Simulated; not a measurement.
## Li: forces and stress of a distorted cell

System: Li placed on the sites of the fluorite structure (one element), then sheared and rattled.

PBE, full-potential LAPW, scalar relativity, no spin–orbit coupling, point nucleus. 2×2×2 (half-step shift) k-points (coarse, not zone-converged), Fermi–Dirac occupations at kT = 0.15 eV. In metals such a mesh can move stress, forces and moments by their own size. On this fcc-type cell the shift lowers the mesh's symmetry. The run is spin-unpolarised. The cell's electron count is odd, so a run with spin could end lower. Labels count atoms in the order given.

Extended XYZ with forces in eV/Å (energy in eV, pressure in GPa):

```xyz
3
Lattice="-3.4547 -0.1048 3.3054 0.0250 3.3407 3.2256 -3.4448 3.4106 -0.0949" Properties=species:S:1:pos:R:3:forces:R:3 pbc="T T T" free_energy=-613.3673 pressure=-0.40
Li   -6.3916    4.2980    3.9444    0.1740   -0.1188   -0.1821
Li   -7.8859    5.8527    5.6017   -0.3387    0.1123   -0.1117
Li  -11.5327    9.2440    8.5360    0.1647    0.0064    0.2938
```

Stress xx yy zz yz xz xy in GPa, positive in compression: -0.17 -0.86 -0.18 0.05 -0.21 0.71.
